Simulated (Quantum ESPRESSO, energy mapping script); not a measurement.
## MnS (Browneite): exchange couplings from total energies

Wanted: the magnetic order of MnS (Browneite), its couplings and an estimate of its ordering temperature, by PBE+U (1 eV), QE, GBRV.

Program: Quantum ESPRESSO 7.5. Level of theory: PBE with U = 1 eV on Mn d, ortho-atomic projectors; plane waves, U on orthogonalised atomic orbitals unless named otherwise, collinear spin, no spin–orbit coupling. Results are calculated unless marked as measured.

### 1. The structure

It takes space group F-43m (No. 216, cubic). The conventional cell has a = 5.600 Å, b = 5.600 Å, c = 5.600 Å, α = 90.00°, β = 90.00°, γ = 90.00°. Nearest to Mn lie 4 S at 2.42 Å. S has 4 Mn at 2.42 Å nearest. Farther neighbours and most contacts between anions are not listed.

A Hubbard U penalises fractional filling of the shell. It raises the cost of virtual hops to the neighbours, so couplings that rest on such hops usually weaken. These runs use Quantum ESPRESSO.

### 2. Run 1 (parallel; cell A, 4 atoms)

The parallel order is the zero of energy for this cell and mesh.

The potential files are GBRV's for PBE; pw.x takes the functional from them.

pw.in

```
&control
  calculation = 'scf'
  prefix = 'pw'
  outdir = './tmp/'
  pseudo_dir = './pseudo/'
  verbosity = 'low'
/
&system
  ibrav = 0
  nat = 4
  ntyp = 2
  ecutwfc = 45
  ecutrho = 360
  nbnd = 38
  occupations = 'smearing'
  smearing = 'fd'
  degauss = 0.00367493
  nspin = 2
  starting_magnetization(1) = 0.3000
/
&electrons
  conv_thr = 1.0e-08
  electron_maxstep = 120
  mixing_beta = 0.3
  mixing_mode = 'plain'
/
ATOMIC_SPECIES
  Mn 54.9380 Mn.upf
  S 32.0600 S.upf
CELL_PARAMETERS angstrom
  0.00000000 -2.80000000 -2.80000000
  0.00000000 2.80000000 -2.80000000
  5.60000000 0.00000000 0.00000000
ATOMIC_POSITIONS crystal
  Mn 0.50000000 0.50000000 0.50000000
  Mn 0.00000000 0.00000000 0.00000000
  S 0.00000000 0.50000000 0.75000000
  S 0.50000000 0.00000000 0.25000000
K_POINTS automatic
  5 5 4 0 0 0
HUBBARD {ortho-atomic}
U Mn-3d 1
```

The run is started by

```bash
OMP_NUM_THREADS=1 mpirun -n 4 pw.x -nk 4 -in pw.in > pw.out
```

What it wrote:

```text
Program PWSCF v.7.5 starts
[...]
unit-cell volume          =     592.5578 (a.u.)^3
     number of atoms/cell      =            4
[...]
number of electrons       =        42.00
     number of Kohn-Sham states=           38
     kinetic-energy cutoff     =      45.0000  Ry
     charge density cutoff     =     360.0000  Ry
     scf convergence threshold =      1.0E-08
[...]
Exchange-correlation=  SLA  PW   PBX  PBC
[...]
Hubbard projectors: ortho-atomic
     Hubbard parameters of DFT+U (Dudarev formulation) in eV:
[...]
atomic species   magnetization
[...]
8 Sym. Ops. (no inversion) found
[...]
number of k points=    18  Fermi-Dirac smearing, width (Ry)=  0.0037
[...]
Number of occupied Hubbard levels =   10.0000
     Atomic wfc used for Hubbard projectors are orthogonalized
[...]
iteration #  1     ecut=    45.00 Ry     beta= 0.30
[...]
Number of occupied Hubbard levels =    9.8387
     total energy              =    -470.43503523 Ry
     estimated scf accuracy    <       1.25412688 Ry
     total magnetization       =     9.73 Bohr mag/cell
     absolute magnetization    =     9.73 Bohr mag/cell
     iteration #  2     ecut=    45.00 Ry     beta= 0.30
[...]
total energy              =    -470.71208315 Ry
     estimated scf accuracy    <       0.04569425 Ry
     total magnetization       =     9.94 Bohr mag/cell
     absolute magnetization    =     9.94 Bohr mag/cell
     iteration #  3     ecut=    45.00 Ry     beta= 0.30
[...]
total energy              =    -470.72682334 Ry
     estimated scf accuracy    <       0.02041709 Ry
     total magnetization       =     9.97 Bohr mag/cell
     absolute magnetization    =     9.97 Bohr mag/cell
     iteration #  4     ecut=    45.00 Ry     beta= 0.30
[...]
total energy              =    -470.72885067 Ry
     estimated scf accuracy    <       0.00428057 Ry
     total magnetization       =     9.99 Bohr mag/cell
     absolute magnetization    =     9.99 Bohr mag/cell
     iteration #  5     ecut=    45.00 Ry     beta= 0.30
[...]
total energy              =    -470.72877932 Ry
     estimated scf accuracy    <       0.00101469 Ry
     total magnetization       =     9.99 Bohr mag/cell
     absolute magnetization    =     9.99 Bohr mag/cell
     iteration #  6     ecut=    45.00 Ry     beta= 0.30
[...]
total energy              =    -470.72896124 Ry
     estimated scf accuracy    <       0.00002509 Ry
     total magnetization       =     9.99 Bohr mag/cell
     absolute magnetization    =     9.99 Bohr mag/cell
     iteration #  7     ecut=    45.00 Ry     beta= 0.30
[...]
total energy              =    -470.72897930 Ry
     estimated scf accuracy    <       0.00000686 Ry
     total magnetization       =     9.99 Bohr mag/cell
     absolute magnetization    =     9.99 Bohr mag/cell
     iteration #  8     ecut=    45.00 Ry     beta= 0.30
[...]
total energy              =    -470.72898189 Ry
     estimated scf accuracy    <       0.00000188 Ry
     total magnetization       =     9.99 Bohr mag/cell
     absolute magnetization    =     9.99 Bohr mag/cell
     iteration #  9     ecut=    45.00 Ry     beta= 0.30
[...]
total energy              =    -470.72898227 Ry
     estimated scf accuracy    <       0.00000020 Ry
     total magnetization       =     9.99 Bohr mag/cell
     absolute magnetization    =     9.99 Bohr mag/cell
     iteration # 10     ecut=    45.00 Ry     beta= 0.30
[...]
total energy              =    -470.72898243 Ry
     estimated scf accuracy    <       0.00000011 Ry
     total magnetization       =     9.99 Bohr mag/cell
     absolute magnetization    =     9.99 Bohr mag/cell
     iteration # 11     ecut=    45.00 Ry     beta= 0.30
[...]
Magnetic moment per site  (integrated on atomic sphere of radius R)
     atom   1 (R=0.253)  charge= 12.9298  magn=  4.2501
     atom   2 (R=0.253)  charge= 12.9304  magn=  4.2504
     atom   3 (R=0.253)  charge=  4.2321  magn=  0.1123
     atom   4 (R=0.253)  charge=  4.2321  magn=  0.1123
     End of self-consistent calculation
     =================== HUBBARD OCCUPATIONS ===================
     ------------------------ ATOM    1 ------------------------
     Tr[ns(  1)] (up, down, total) =   4.93831  0.36109  5.29940
     Atomic magnetic moment for atom   1 =   4.57722
     SPIN  1
     eigenvalues:
       0.983  0.984  0.984  0.994  0.994
     eigenvectors (columns):
      -0.000 -0.000  0.000  0.500 -0.866
       0.000 -0.272  0.962 -0.000  0.000
       1.000  0.000 -0.000 -0.000 -0.000
      -0.000  0.000 -0.000 -0.866 -0.500
      -0.000  0.962  0.272  0.000  0.000
     occupation matrix ns (before diag.):
       0.994 -0.000  0.000  0.000  0.000
      -0.000  0.984 -0.000  0.000  0.000
       0.000 -0.000  0.983  0.000  0.000
       0.000  0.000  0.000  0.994 -0.000
[...]
SPIN  2
     eigenvalues:
[...]
eigenvectors (columns):
[...]
occupation matrix ns (before diag.):
[...]
------------------------ ATOM    2 ------------------------
     Tr[ns(  2)] (up, down, total) =   4.93831  0.36109  5.29940
     Atomic magnetic moment for atom   2 =   4.57722
     SPIN  1
     eigenvalues:
[...]
eigenvectors (columns):
[...]
occupation matrix ns (before diag.):
[...]
SPIN  2
     eigenvalues:
[...]
eigenvectors (columns):
[...]
occupation matrix ns (before diag.):
       0.031 -0.000 -0.000  0.000  0.000
      -0.000  0.099 -0.000  0.000  0.000
      -0.000 -0.000  0.099  0.000  0.000
       0.000  0.000  0.000  0.031 -0.000
       0.000  0.000  0.000 -0.000  0.099
     Number of occupied Hubbard levels =   10.5988
 ------ SPIN UP ------------
          k = 0.0000 0.0000 0.0000 (  2983 PWs)   bands (ev):
   -74.7286 -74.7284 -43.4651 -43.4629 -43.4629 -43.4618 -43.4615 -43.4615
    -6.3997  -5.5118   1.4460   2.2223   2.2223   2.2226   2.9603   2.9603
     3.6833   3.6834   3.7473   3.8921   4.3149   5.0216   5.0216   7.5236
     7.5236   7.5241   8.4025  10.1350  11.7394  13.2427  13.2427  13.2434
    16.5630  17.9864  17.9868  18.1304  18.1304  18.8264
          k = 0.1768 0.0000 0.0000 (  3015 PWs)   bands (ev):
   -74.7286 -74.7284 -43.4647 -43.4627 -43.4627 -43.4624 -43.4617 -43.4617
    -6.2808  -5.6539   1.5190   2.0696   2.2897   2.2897   2.7828   2.7828
     3.5505   3.6297   3.7134   3.8610   4.9160   5.4030   5.4030   6.7537
     7.1180   7.1180   9.4702  10.3065  11.8603  12.6888  13.7573  13.7573
    15.6791  16.3492  16.7357  16.7357  18.0797  18.6632
          k =-0.3536 0.0000-0.0000 (  2982 PWs)   bands (ev):
   -74.7285 -74.7285 -43.4635 -43.4635 -43.4622 -43.4622 -43.4622 -43.4622
    -5.9789  -5.9789   1.7549   1.7549   2.4904   2.4904   2.4904   2.4904
[...]
15.0327  15.0327  15.0327  15.0327  18.3384  18.3384
          k = 0.0000 0.1414-0.1414 (  2996 PWs)   bands (ev):
[...]
15.7281  16.3086  16.7789  17.0885  17.4843  19.0605
          k = 0.1768 0.1414-0.1414 (  3014 PWs)   bands (ev):
[...]
14.5406  15.5682  16.9177  17.2979  17.4788  18.5287
          k =-0.3536 0.1414-0.1414 (  3008 PWs)   bands (ev):
[...]
14.5071  14.5071  16.6538  16.6538  18.4863  18.4863
          k = 0.0000 0.2828-0.2828 (  3028 PWs)   bands (ev):
[...]
14.4122  14.8842  16.3857  17.5114  17.7473  18.8657
          k = 0.1768 0.2828-0.2828 (  3010 PWs)   bands (ev):
[...]
14.3336  14.7702  17.3640  18.1024  18.2806  18.5146
          k =-0.3536 0.2828-0.2828 (  3004 PWs)   bands (ev):
[...]
14.3154  14.3154  18.1465  18.1465  18.7895  18.7897
          k = 0.0000 0.0000-0.2828 (  3009 PWs)   bands (ev):
[...]
14.5333  14.9276  15.3488  18.2191  18.5228  20.1123
          k = 0.1768 0.0000-0.2828 (  3025 PWs)   bands (ev):
[...]
k =-0.3536 0.0000-0.2828 (  3034 PWs)   bands (ev):
[...]
k = 0.0000 0.1414-0.4243 (  3027 PWs)   bands (ev):
[...]
k = 0.1768 0.1414-0.4243 (  3028 PWs)   bands (ev):
[...]
k =-0.3536 0.1414-0.4243 (  3016 PWs)   bands (ev):
[...]
k = 0.0000 0.0000-0.5657 (  3048 PWs)   bands (ev):
[...]
k = 0.1768 0.0000-0.5657 (  3029 PWs)   bands (ev):
[...]
k =-0.3536 0.0000-0.5657 (  3028 PWs)   bands (ev):
[...]
------ SPIN DOWN ----------
          k = 0.0000 0.0000 0.0000 (  2983 PWs)   bands (ev):
[...]
k = 0.1768 0.0000 0.0000 (  3015 PWs)   bands (ev):
[...]
k =-0.3536 0.0000-0.0000 (  2982 PWs)   bands (ev):
[...]
k =-0.3536 0.1414-0.1414 (  3008 PWs)   bands (ev):
[...]
k =-0.3536 0.2828-0.2828 (  3004 PWs)   bands (ev):
[...]
k = 0.1768 0.0000-0.2828 (  3025 PWs)   bands (ev):
[...]
k =-0.3536 0.0000-0.2828 (  3034 PWs)   bands (ev):
[...]
k = 0.0000 0.1414-0.4243 (  3027 PWs)   bands (ev):
[...]
k = 0.1768 0.1414-0.4243 (  3028 PWs)   bands (ev):
[...]
15.8433  16.2314  18.0361  18.3959  19.6559  19.6890
          k =-0.3536 0.1414-0.4243 (  3016 PWs)   bands (ev):
[...]
15.7071  15.7071  18.6640  18.6640  19.5861  19.5861
          k = 0.0000 0.0000-0.5657 (  3048 PWs)   bands (ev):
[...]
17.3201  18.0959  18.0959  19.0489  19.5037  20.3048
          k = 0.1768 0.0000-0.5657 (  3029 PWs)   bands (ev):
[...]
9.6137   9.7423  12.5929  12.6627  13.8217  14.0808  15.5037  16.3585
    16.8623  17.3156  18.1837  18.3042  19.6939  20.2918
          k =-0.3536 0.0000-0.5657 (  3028 PWs)   bands (ev):
   -69.7499 -69.7499 -38.5962 -38.5962 -38.5951 -38.5951 -38.5939 -38.5939
    -5.2702  -5.2702   3.0338   3.0338   3.2876   3.2876   4.1728   4.1728
     7.9779   7.9779   8.5224   8.5224   9.0596   9.0596   9.4543   9.4543
     9.8923   9.8924  13.5245  13.5245  14.0949  14.0949  14.8674  14.8674
    16.3493  16.3494  18.6166  18.6168  19.5846  19.5847
     the Fermi energy is     7.6127 ev
!    total energy              =    -470.72898254 Ry
     estimated scf accuracy    <          1.7E-09 Ry
     smearing contrib. (-TS)   =      -0.00014105 Ry
     internal energy E=F+TS    =    -470.72884149 Ry
     The total energy is F=E-TS. E is the sum of the following terms:
     one-electron contribution =    -315.84262602 Ry
     hartree contribution      =     168.93176760 Ry
     xc contribution           =     -70.40905836 Ry
     ewald contribution        =    -253.43760863 Ry
     Hubbard energy            =       0.02868392 Ry
     total magnetization       =     9.99 Bohr mag/cell
     absolute magnetization    =     9.99 Bohr mag/cell
     convergence has been achieved in  11 iterations
=------------------------------------------------------------------------------=
   JOB DONE.
=------------------------------------------------------------------------------=
```

The job ended after 23 s (4 MPI ranks of Arm Neoverse V1, shared host; peak memory 0.46 GiB; 91 s of CPU time).

Spin moment in the sphere by atom:

| atom | spin moment in the sphere (μB) |
| --- | --- |
| Mn1 | 4.25 |
| Mn2 | 4.25 |
| S3 | 0.11 |
| S4 | 0.11 |

The run ends ferromagnetic.

### 3. Compensated +− start in cell A (4 atoms)

This order reverses 8 of the 12 neighbours at 3.96 Å, 0 of the 6 neighbours at 5.60 Å and 16 of the 24 neighbours at 6.86 Å, counted for an average magnetic atom.

Changes to pw.in since step 2:

```diff
@@ -10,6 +10,6 @@
   nat = 4
-  ntyp = 2
+  ntyp = 3
   ecutwfc = 45
   ecutrho = 360
-  nbnd = 38
+  nbnd = 33
   occupations = 'smearing'
@@ -19,2 +19,3 @@
   starting_magnetization(1) = 0.3000
+  starting_magnetization(2) = -0.3000
 /
@@ -27,3 +28,4 @@
 ATOMIC_SPECIES
-  Mn 54.9380 Mn.upf
+  Mn1 54.9380 Mn.upf
+  Mn2 54.9380 Mn.upf
   S 32.0600 S.upf
@@ -34,4 +36,4 @@
 ATOMIC_POSITIONS crystal
-  Mn 0.50000000 0.50000000 0.50000000
-  Mn 0.00000000 0.00000000 0.00000000
+  Mn1 0.50000000 0.50000000 0.50000000
+  Mn2 0.00000000 0.00000000 0.00000000
   S 0.00000000 0.50000000 0.75000000
@@ -41,2 +43,3 @@
 HUBBARD {ortho-atomic}
-U Mn-3d 1
+U Mn1-3d 1
+U Mn2-3d 1
```

What it wrote:

```text
[banner, memory and clock lines left out]
Program PWSCF v.7.5 starts
[...]
unit-cell volume          =     592.5578 (a.u.)^3
     number of atoms/cell      =            4
[...]
number of electrons       =        42.00
     number of Kohn-Sham states=           33
     kinetic-energy cutoff     =      45.0000  Ry
     charge density cutoff     =     360.0000  Ry
     scf convergence threshold =      1.0E-08
[...]
Exchange-correlation=  SLA  PW   PBX  PBC
[...]
Hubbard projectors: ortho-atomic
     Hubbard parameters of DFT+U (Dudarev formulation) in eV:
[...]
atomic species   magnetization
[...]
8 Sym. Ops. (no inversion) found
[...]
number of k points=    18  Fermi-Dirac smearing, width (Ry)=  0.0037
[...]
Number of occupied Hubbard levels =   10.0000
     Atomic wfc used for Hubbard projectors are orthogonalized
[...]
iteration #  1     ecut=    45.00 Ry     beta= 0.30
[...]
Number of occupied Hubbard levels =    9.8761
     total energy              =    -470.45510178 Ry
     estimated scf accuracy    <       1.29187224 Ry
     total magnetization       =     0.00 Bohr mag/cell
     absolute magnetization    =     9.04 Bohr mag/cell
     iteration #  2     ecut=    45.00 Ry     beta= 0.30
[...]
total energy              =    -470.74359926 Ry
     estimated scf accuracy    <       0.04748588 Ry
     total magnetization       =     0.00 Bohr mag/cell
     absolute magnetization    =     9.10 Bohr mag/cell
     iteration #  3     ecut=    45.00 Ry     beta= 0.30
[...]
total energy              =    -470.75858964 Ry
     estimated scf accuracy    <       0.02082955 Ry
     total magnetization       =    -0.00 Bohr mag/cell
     absolute magnetization    =     9.16 Bohr mag/cell
[...]
total energy              =    -470.76173852 Ry
[...]
iteration # 12     ecut=    45.00 Ry     beta= 0.30
[...]
total energy              =    -470.76173855 Ry
     estimated scf accuracy    <       0.00000005 Ry
     total magnetization       =     0.00 Bohr mag/cell
     absolute magnetization    =     9.25 Bohr mag/cell
     iteration # 13     ecut=    45.00 Ry     beta= 0.30
[...]
Magnetic moment per site  (integrated on atomic sphere of radius R)
     atom   1 (R=0.253)  charge= 12.9410  magn=  4.0970
     atom   2 (R=0.253)  charge= 12.9416  magn= -4.0972
     atom   3 (R=0.253)  charge=  4.2149  magn= -0.0000
[...]
eigenvectors (columns):
[...]
occupation matrix ns (before diag.):
[...]
------------------------ ATOM    2 ------------------------
     Tr[ns(  2)] (up, down, total) =   0.46448  4.90269  5.36717
     Atomic magnetic moment for atom   2 =  -4.43821
     SPIN  1
     eigenvalues:
[...]
eigenvectors (columns):
[...]
occupation matrix ns (before diag.):
[...]
SPIN  2
     eigenvalues:
[...]
eigenvectors (columns):
[...]
occupation matrix ns (before diag.):
[...]
-0.001  0.000  0.000  0.992 -0.000
       0.000  0.000  0.000 -0.000  0.975
     Number of occupied Hubbard levels =   10.7343
 ------ SPIN UP ------------
          k = 0.0000 0.0000 0.0000 (  2983 PWs)   bands (ev):
   -74.6015 -69.7860 -43.3529 -43.3283 -43.3283 -38.6322 -38.6322 -38.6229
    -6.3248  -5.4557   1.8401   2.6358   2.6358   2.7920   3.9107   3.9857
     3.9857   4.1763   5.7002   6.2679   6.2679   8.5050   8.9299   8.9647
[...]
16.8574
          k = 0.1768 0.0000 0.0000 (  3015 PWs)   bands (ev):
[...]
16.0636
          k =-0.3536 0.0000-0.0000 (  2982 PWs)   bands (ev):
[...]
15.7879
          k = 0.0000 0.1414-0.1414 (  2996 PWs)   bands (ev):
[...]
k = 0.1768 0.1414-0.1414 (  3014 PWs)   bands (ev):
[...]
k =-0.3536 0.1414-0.1414 (  3008 PWs)   bands (ev):
[...]
k = 0.0000 0.2828-0.2828 (  3028 PWs)   bands (ev):
[...]
k =-0.3536 0.2828-0.2828 (  3004 PWs)   bands (ev):
[...]
------ SPIN DOWN ----------
          k = 0.0000 0.0000 0.0000 (  2983 PWs)   bands (ev):
[...]
k = 0.1768 0.0000 0.0000 (  3015 PWs)   bands (ev):
[...]
k =-0.3536 0.1414-0.4243 (  3016 PWs)   bands (ev):
[...]
k = 0.0000 0.0000-0.5657 (  3048 PWs)   bands (ev):
[...]
k = 0.1768 0.0000-0.5657 (  3029 PWs)   bands (ev):
[...]
16.4060
          k =-0.3536 0.0000-0.5657 (  3028 PWs)   bands (ev):
[...]
3.8779   4.3033   4.6661   4.9456   5.1543   8.5154   8.5268   9.0560
     9.0744   9.3814  12.6984  12.8284  12.9573  13.8926  14.1099  14.6573
    15.8595
     the Fermi energy is     7.3350 ev
!    total energy              =    -470.76173858 Ry
     estimated scf accuracy    <          9.6E-10 Ry
     smearing contrib. (-TS)   =      -0.00000000 Ry
     internal energy E=F+TS    =    -470.76173858 Ry
     The total energy is F=E-TS. E is the sum of the following terms:
     one-electron contribution =    -315.99904056 Ry
     hartree contribution      =     168.96923355 Ry
     xc contribution           =     -70.33177509 Ry
     ewald contribution        =    -253.43760863 Ry
     Hubbard energy            =       0.03745215 Ry
     total magnetization       =     0.00 Bohr mag/cell
     absolute magnetization    =     9.25 Bohr mag/cell
     convergence has been achieved in  13 iterations
```

Elapsed: 26 s, on 4 MPI ranks; peak memory 0.63 GiB.

Spin moment in the sphere by atom:

| atom | spin moment in the sphere (μB) |
| --- | --- |
| Mn1 | 4.10 |
| Mn2 | -4.10 |
| S3 | 0.00 |
| S4 | 0.00 |

The run ends antiferromagnetic, 223.31 meV a magnetic atom below the parallel order of its cell.

### 4. Run 3 (parallel; cell B, 4 atoms)

A new cell needs its own zero of energy.

This run holds the same structure in another cell (c 5.600 → 6.859 Å, α 90.0 → 73.2°, β 90.0 → 73.2°, γ 90.0 → 60.0°).

pw.in

```
&control
  calculation = 'scf'
  prefix = 'pw'
  outdir = './tmp/'
  pseudo_dir = './pseudo/'
  verbosity = 'low'
/
&system
  ibrav = 0
  nat = 4
  ntyp = 2
  ecutwfc = 45
  ecutrho = 360
  nbnd = 38
  occupations = 'smearing'
  smearing = 'fd'
  degauss = 0.00367493
  nspin = 2
  starting_magnetization(1) = 0.3000
/
&electrons
  conv_thr = 1.0e-08
  electron_maxstep = 120
  mixing_beta = 0.3
  mixing_mode = 'plain'
/
ATOMIC_SPECIES
  Mn 54.9380 Mn.upf
  S 32.0600 S.upf
CELL_PARAMETERS angstrom
  0.00000000 -2.80000000 -2.80000000
  -2.80000000 0.00000000 -2.80000000
  2.80000000 2.80000000 -5.60000000
ATOMIC_POSITIONS crystal
  Mn 0.50000000 0.50000000 0.50000000
  Mn 0.00000000 0.00000000 0.00000000
  S 0.12500000 0.12500000 0.62500000
  S 0.62500000 0.62500000 0.12500000
K_POINTS automatic
  6 6 6 0 0 0
HUBBARD {ortho-atomic}
U Mn-3d 1
```

What it wrote:

```text
[banner, memory and clock lines left out]
Program PWSCF v.7.5 starts
[...]
unit-cell volume          =     592.5578 (a.u.)^3
     number of atoms/cell      =            4
[...]
number of electrons       =        42.00
     number of Kohn-Sham states=           38
     kinetic-energy cutoff     =      45.0000  Ry
     charge density cutoff     =     360.0000  Ry
[...]
The total energy is F=E-TS. E is the sum of the following terms:
     one-electron contribution =    -315.84200465 Ry
     hartree contribution      =     168.93118272 Ry
     xc contribution           =     -70.40923052 Ry
     ewald contribution        =    -253.43760863 Ry
     Hubbard energy            =       0.02864837 Ry
     total magnetization       =     9.99 Bohr mag/cell
     absolute magnetization    =     9.99 Bohr mag/cell
     convergence has been achieved in  10 iterations
[key lines of the parts left out:]
!    total energy              =    -470.72912179 Ry
the Fermi energy is     7.5999 ev
```

The job ended after 38 s (4 MPI ranks; peak memory 0.7 GiB).

The run ends ferromagnetic. For each magnetic atom its energy differs from the parallel run of the first cell by -1.06 meV, an error that one common reference would have brought in.

(Part 1 of 2 ends here.)

[Logs and program files are shortened in this print: banners, set-up blocks, solver, clock and traceback lines can be left out without a mark of their own.]

[Logs are printed without paths, hosts, clocks, repeated set-up lines and the standing remarks that a program may print on its own settings, such as how far it seeks lower states.]

[Hosts, paths, dates, database ids (printed as entryN), source tags and the programs' standing remarks are cut or masked in the printed files.]

[Where a cell is said to come from a database of computed structures, the database is the Materials Project.]
